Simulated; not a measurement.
# Ag started in the widest void in α-quartz SiO2, 73 atoms, charge +1

All numbers come from an electronic-structure code (PAW, plane waves, no spin–orbit coupling) at the single k point (¼, ¼, ¼) without its symmetry partners. The atoms were relaxed with PBEsol in a fixed cell; other functionals are single points on those atoms unless said otherwise. The valence top and gap of the host come from its small cell on a dense mesh, with the band extrema sought between the mesh points, lined up by the mean potential, PBEsol gap 5.72 eV, HSE06 gap 7.67 eV. The charge correction uses an assumed dielectric constant of 4.5.

Cell: a = 9.902 Å, b = 9.902 Å, c = 10.886 Å, α = 90.00°, β = 90.00°, γ = 120.00°.

Nearest atoms after relaxation, from the placed atom (for vacancies from the middle of the vacant sites): O at 2.22 Å, O at 2.22 Å, O at 2.54 Å, O at 2.54 Å, O at 2.70 Å, O at 2.71 Å, Si at 2.84 Å, Si at 2.84 Å.

Chemical potentials μ are those of reference phases of the elements at zero temperature by the same functional (the usual solids, diamond for C, grey Sn, and the molecules H2, N2, O2, F2, Cl2, Br2 and S8).

```tsv
functional	E(defect) − E(host) − Σ nμ + q·E_VBM (eV)	monopole (eV)	alignment (eV)	formation energy at E_F = VBM (eV)	moment (μB)	wall time, shared host
PBEsol	-0.86	0.47	0.29	-0.10	0 (no spin)	15 s on NVIDIA GB300 (relaxation)
```

Question: Estimate the formation energy and moment that HSE06 gives on these atoms.

Answer: -1.39 eV at E_F = VBM (-2.16 eV before the monopole term 0.47 eV and the alignment 0.30 eV), moment 0 (no spin).

HSE06 one-electron levels near the gap (the ten most localised at most), from the host's valence top, not corrected for the charge's images:

| level (eV) | spin | filling | atoms sharing it | element of the atom with most weight |
| --- | --- | --- | --- | --- |
| -0.11 | both | 2.00 | 14.0 | Ag |
| -0.01 | both | 2.00 | 19.1 | Ag |
| 0.03 | both | 2.00 | 26.1 | spread |
| 0.06 | both | 2.00 | 29.9 | spread |
| 0.08 | both | 2.00 | 28.1 | spread |
| 0.11 | both | 2.00 | 24.2 | spread |
| 0.17 | both | 2.00 | 7.7 | Ag |
| 0.22 | both | 2.00 | 4.5 | Ag |
| 1.11 | both | 2.00 | 2.8 | Ag |
| 7.67 | both | 0.00 | 8.2 | Ag |

All elements are taken at their own reference at once; growth conditions shift these energies, within the limits that competing phases set.

One k point and a cell of this size can leave errors of several tenths of an eV in such numbers.

The results fit interstitial silver as Ag⁺, with a filled 4d shell and its 5s electron given up to the Fermi reservoir. The doubly occupied, Ag-centred level at 1.11 eV lies low in the HSE06 gap and is probably a 4d state pushed up by antibonding mixing with oxygen 2p lone pairs. The two shortest Ag–O distances, both 2.22 Å, suggest that the ion is held by electrostatic attraction and modest donation from siloxane oxygens, which are weak donors because their lone pairs are already tied up in the Si–O network.

The negative formation energy, -1.39 eV with HSE06, reflects the energy gained when the silver electron drops to a reservoir at the valence top. It is lower than the PBEsol value probably because the hybrid functional places that valence top deeper. The cost of Ag⁺ rises one-for-one with the Fermi level, so the negative value doesn't imply spontaneous uptake of metallic silver by insulating quartz. Without the neutral state, no donor level can be assigned.
